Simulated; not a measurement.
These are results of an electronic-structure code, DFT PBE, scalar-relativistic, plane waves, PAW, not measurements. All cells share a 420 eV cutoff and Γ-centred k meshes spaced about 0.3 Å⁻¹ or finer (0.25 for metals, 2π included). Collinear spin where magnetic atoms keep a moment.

Temperature and zero-point effects are left out.

Two forms of Mg3MnP3 were relaxed alike.

A. (ferromagnetic moments up to 3.6 μB)

```
CELL_PARAMETERS angstrom
5.15672 0.00000 0.00000
0.00000 5.15672 0.00000
0.00000 0.00000 5.15672
ATOMIC_POSITIONS crystal
Mg 0.00000 0.50000 0.50000
Mg 0.50000 0.00000 0.50000
Mg 0.50000 0.50000 0.00000
Mn 0.00000 0.00000 0.00000
P 0.50000 0.00000 0.00000
P 0.00000 0.50000 0.00000
P 0.00000 0.00000 0.50000
```

B. (ferromagnetic moments up to 3.5 μB)

```
CELL_PARAMETERS angstrom
5.75381 0.00000 0.00000
-2.87691 4.98295 0.00000
0.00000 0.00000 4.41879
ATOMIC_POSITIONS crystal
Mg 0.50000 0.00000 0.50000
Mg 0.00000 0.50000 0.50000
Mg 0.50000 0.50000 0.50000
Mn 0.00000 0.00000 0.00000
P 0.33333 0.66667 0.00000
P 0.66667 0.33333 0.00000
P 0.00000 0.00000 0.50000
```

Question: Which form is favoured at zero pressure, and by what margin per atom?

Answer: A is lower, by 190 meV/atom. A has space group Pm-3m (No. 221), 19.6 Å³/atom and no gap on its mesh; B has space group P6/mmm (No. 191), 18.1 Å³/atom and no gap. Counting P atoms around Mg and Mn (those within 1.25 times the shortest such distance or 1.15 times the sum of covalent radii), A has Mg 4, Mn 6 and B has Mg 6, Mn 2. The lower one is the more open, so pressure narrows the difference. In A, Mg has 4 P at 2.58 Å; Mn is surrounded by 6 P at 2.58 Å; P is surrounded by 2 Mn at 2.58 Å and 4 Mg at 2.58 Å. In B, Mg has 6 P at 2.76–2.88 Å and 4 Mg at 2.88 Å; Mn has 2 P at 2.21 Å; P on a site of symmetry -6m2 is surrounded by 6 Mg at 2.76 Å; 1 more site not described. Both come from trial cells of a structure search.

Another magnetic order may lie lower. With atoms moved at random, A came back. B had no clear such test and can be a saddle point.

Wall times, where recorded: PBE cell relaxation (2 runs, 7 atoms), 36 s to 2.8 min each on one thread; PBE phonon run, 2.4 min on 3 threads. They ran on Arm Neoverse V1. Launch command of the longest: `dft run input.yaml --threads 1 --pin off --max-ram 2560MiB --backend cpu --events-out ev --progress --plain --runs-dir out`. This isn't a like-for-like benchmark. The hosts were shared with other jobs. The program was a development build.
